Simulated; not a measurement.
input.yaml

```yaml
crystal:
  lattice:
    - [0.0, 1.7731542308, 1.7731542308]
    - [1.7731542308, 0.0, 1.7731542308]
    - [1.7731542308, 1.7731542308, 0.0]
  atoms:
    - { symbol: Mn, position: [0.0, 0.0, 0.0] }
hamiltonian:
  xc: blyp
  pseudopotentials:
    kind: paw
    paw:
      Mn: "pseudopotentials/Mn.paw"
basis:
  ecutwfc: 420
  fft_grid_basis: typed
kpoints:
  mp_grid: { grid: [25, 25, 25], shift: [0, 0, 0] }
magnetization:
  spin_polarized: false
scf:
  occupations: { method: fermi_dirac, width: 0.1 }
```

and its output:

```
Engine: dft, aarch64-unknown-linux-gnu
Pseudopotentials: kind: paw
Pseudopotential: Mn, paw, valence charge 15, recommended cutoff 420 eV (normal) 
Functional definition: BLYP
  parameter beta = 0.0042
  parameter a = 0.04918
  parameter b = 0.132
  parameter c = 0.2533
  parameter d = 0.349
  exchange = b88_x(beta = beta)
  correlation = lyp_c(a = a, b = b, c = c, d = d)
Crystal: 1 atoms, lattice volume = 11.150 Å³
Basis set: ecut = 420 eV, 229 PW (Γ), exchange–correlation on 36×36×36 points (8 copies of the dense FFT grid, shifted against one another)
Bands: 12, of which v1, the nominal top of the filled ones, is band 8 counted from 1 (7 counted from 0)
Symmetry: 48 space group operations
Space group: Fm-3m (ITA 225), of the structure as read, at distance tolerance 2.2e-5 Å
k-points: 455 of 15625
Non-local potential: Mn, projectors of the file, l = 0: 3, l = 1: 2, l = 2: 3, l = 3: 1
PAW form: soft (Blöchl's): semilocal exchange-correlation on the pseudo side does not see the compensation charge
PAW frozen core: Mn, regenerated for the run's functional, and the local potential with it (the file was generated under x = pbe(κ = 0.804, μ = 0.2195149727645171), c = pbe(β = 0.06672455060314922))
PAW one-centre angular grid: Mn, 590 points (default); XC on 64 Gauss nodes
Initial density: superposition of atomic densities (neutral atoms: chi_scale 0, normalization atom), corrected by the library's trained network
Initial wavefunctions: pseudopotential atomic-orbital guess
Functional: x = b88, c = lyp
SCF iter   1: F=—  HF=-3906.030069 eV  |F-HF|=—  |Δ(HF+E_count)|=         —  Δρ=2.84e-2  dr2=6.53e-2  ethr=1.77e-3  ⟨swp⟩=4.4  Hψ=26479  notcnv=0
SCF iter   2: F=—  HF=-3906.016505 eV  |F-HF|=—  |Δ(HF+E_count)|=   1.36e-2  Δρ=6.05e-3  dr2=2.45e-3  ethr=4.35e-4  ⟨swp⟩=2.0  Hψ=10704  notcnv=0
SCF iter   3: F=—  HF=-3906.016315 eV  |F-HF|=—  |Δ(HF+E_count)|=   1.90e-4  Δρ=1.96e-3  dr2=2.02e-4  ethr=1.63e-5  ⟨swp⟩=1.0  Hψ=5460  notcnv=0
SCF iter   4: F=—  HF=-3906.016325 eV  |F-HF|=—  |Δ(HF+E_count)|=   1.02e-5  Δρ=9.46e-5  dr2=1.76e-7  ethr=1.35e-6  ⟨swp⟩=1.3  Hψ=6113  notcnv=0
SCF iter   5: F=—  HF=-3906.016325 eV  |F-HF|=—  |Δ(HF+E_count)|=   4.18e-8  Δρ=1.46e-5  dr2=7.38e-9  ethr=1.17e-9  ⟨swp⟩=2.0  Hψ=8946  notcnv=0
SCF iter   6: F=-3906.016325 eV  HF=-3906.016325 eV  |F-HF|=1.82e-12  |Δ(HF+E_count)|=  8.82e-11  Δρ=8.67e-7  dr2=3.48e-11  ethr=4.92e-11  ⟨swp⟩=1.0  Hψ=16333  notcnv=0
SCF 1 converged in 6 iterations: F = -3906.016325 eV  dr2 = 3.48e-11
SCF converged after 6 iterations
Free energy (F): -3906.016325 eV
Harris-Foulkes:  -3906.016325 eV  (|F-HF|=1.82e-12)
Internal energy: -3905.963848 eV  (E = F + TS)
E sigma→0 (E₀):  -3905.990087 eV
Entropy (-TS):   -0.052477 eV (-52.477 meV/atom)
Fermi energy:    19.927144 eV
--- Per-component energies (eV) ---
  E_band       = -161.471194
  E_kinetic    = 308.167576
  E_local      = -1604.582085  (includes V_loc(G=0)·N_el)
  E_nonlocal   = 236.393359
  E_hartree    = 668.321298
  E_xc         = -113.564149
  E_vxc        = -145.186925  (∫ρ·V_xc dr)
  E_paw        = -1306.338937  (= ΣΔE_a)
  E_vpaw       = -292.905984  (= ΣTr[D̂ρ^β])
  E_aug_tail   = -0.000009  (compensation charges beyond the density's cutoff)
  E_ewald      = -2094.373284
  E_core_change = 0.012382  (= ΣΔE_core)
  E_smearing   = -0.052477  (= −TS)
  E_closure    = 0.000000  (closes the sum)
  Σ components = -3906.016325   (vs F -3906.016325, Δ=0.00e0)
```

The run behind this took 3.1 s on 2 threads (processor not recorded). The program was a development build.
